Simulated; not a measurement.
# What a trial cell of SiNiTe₃ relaxes into

These are results of an electronic-structure code, DFT PBE, scalar-relativistic, plane waves, PAW, not measurements. Cutoff 420 eV, Γ-centred k mesh, Gaussian smearing, no spin polarisation in the final step.

The start puts SiNiTe₃ on the cubic perovskite structure type (Pm-3m, No. 221), with Si in place of Sr, Ni in place of Ti, Te in place of O, at a guessed volume.

```xyz
5
Lattice="4.8893 0.0000 0.0000 0.0000 4.8893 0.0000 0.0000 0.0000 4.8893" Properties=species:S:1:pos:R:3 pbc="T T T"
Si    0.0000    0.0000    0.0000
Ni    2.4447    2.4447    2.4447
Te    0.0000    2.4447    2.4447
Te    2.4447    0.0000    2.4447
Te    2.4447    2.4447    0.0000
```

Cell and atoms relax at zero pressure; the relaxation can't lower the symmetry of the start. After a coarse first stage the cell is made exact in the group found at 0.06 Å.

The zero of energy is the elements' standard structures at the same level; no fitted shifts are applied.

Task: Which crystal results?

Result: It keeps Pm-3m (No. 221). The result still has the cubic perovskite structure. Conventional cell: a = 5.043 Å. Si is coordinated by 12 Te at 3.57 Å; Ni is coordinated by 6 Te at 2.52 Å; Te has 2 Ni at 2.52 Å.

```
Si Ni Te
1.0
     5.04294    0.00000    0.00000
     0.00000    5.04294    0.00000
     0.00000    0.00000    5.04294
Si Ni Te
1 1 3
Direct
  0.00000 0.00000 0.00000
  0.50000 0.50000 0.50000
  0.00000 0.50000 0.50000
  0.50000 0.00000 0.50000
  0.50000 0.50000 0.00000
```

Task: What are its volume, energy, density and gap?

Result: The volume per atom is 25.65 Å³ and the density is 6.08 g/cm³. The energy over the elements is 0.54 eV/atom. The gap on the 8×8×8 mesh is 0 eV (a metal).

The final run used a 8×8×8 mesh on its 5-atom cell and 0.10 eV smearing. The k mesh leaves about 4 meV/atom of noise in metals. Spin–orbit coupling is left out. Symmetry constrained the relaxation, so the result can be a saddle point.

Cost: 3 runs of about 0.82 core-minutes in all, on Arm Neoverse V2 (shared hosts).